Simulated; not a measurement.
## Two states of TiPbF3

```yaml
crystal:
  lattice:
    - [3.99893, 0.00000, 0.00000]
    - [0.00206, -3.97899, 0.00000]
    - [0.00000, 0.00000, 19.74185]
  atoms:
    - { symbol: Ti, position: [0.99681, 0.02980, 0.54682] }
    - { symbol: Pb, position: [0.48623, 0.49255, 0.43056] }
    - { symbol: F, position: [0.98927, 0.98998, 0.45006] }
    - { symbol: F, position: [0.01986, 0.50924, 0.56525] }
    - { symbol: F, position: [0.52347, 0.99902, 0.56944] }
```

Single point with r2SCAN, with U_eff = 1.54 eV on Ti d (atomic projectors), dipole correction along c. Cutoff 500 eV, PAW datasets, 5×5×1 (shifted by 0.5, 0.5, 0 steps) k mesh, fermi-dirac filling (width 0.1 eV).

State A: Ti1 up (collinear spin). State B: no moments (no spin polarisation).

Question: Which state is lower, and how do they differ?

Answer: State A is lower by 211.5 meV an atom at zero smearing; in free energy at this smearing B lies +200.3 meV an atom from A.

```
state  free energy (meV/atom)  largest moment in a small sphere (μB)  net moment (μB/cell)  gap on mesh (eV)  pressure (GPa)  largest force (eV/Å)
    A                     0.0                                   0.99                  2.68             metal             0.6                  1.79
    B                   200.3                                   0.00                  0.00             metal            -0.3                  1.24
```

Origin: a slab in vacuum, so it need not be a known compound. Caveats: the exchange-correlation potential is rough where the density is thin; the k mesh is coarse if the cell is a metal; atoms or cell far from equilibrium; stress is the mean over slab and vacuum; odd electron count without spin polarisation, so a magnetic state may lie lower.

Cost: of two timed runs behind this (inputs of 5 atoms), the shorter took 1.7 min of wall time and the longer 3.3 min, on one thread (processor not recorded). The program was a development build.
